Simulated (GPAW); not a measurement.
The system is YN.

```
Y N
1.0
     3.35489    0.00000    0.00000
    -1.67744    2.90542    0.00000
     0.00000    0.00000    3.05272
Y N
1 1
Direct
  0.66667 0.33333 0.00000
  0.33334 0.66666 0.50000
```

The cell was built by a generator and needn't be a form met in nature.

Base run:

```yaml
Program: GPAW 26.7.0
Functional: r2SCAN
Potentials_or_basis: GPAW PAW data sets (gpaw-data 1.2.1)
Cutoff: 800 eV
Basis: pw
k_mesh: 6 × 6 × 6
Occupations: fermi-dirac, width 0.05 eV
Spin: no spin polarisation
```

Its results: band gap on the k mesh 0.25 eV, direct; pressure -2.3 GPa.

The run is repeated on the same cell with these changes: hubbard terms from none to Y d U = 4 eV. What comes out?

Band gap on the k mesh 1.26 eV, direct; pressure 8.6 GPa.

The U term pushes filled and empty states of the shell apart.

Caveats: the PAW data sets were made with another functional, which shifts forces and pressure a little.

A k mesh can miss the band edges.

Two timed runs behind this (inputs of 2 atoms) took 2.1 min of wall time each, on one thread of Arm Neoverse V2. The hosts were shared with other jobs, which can slow a run.
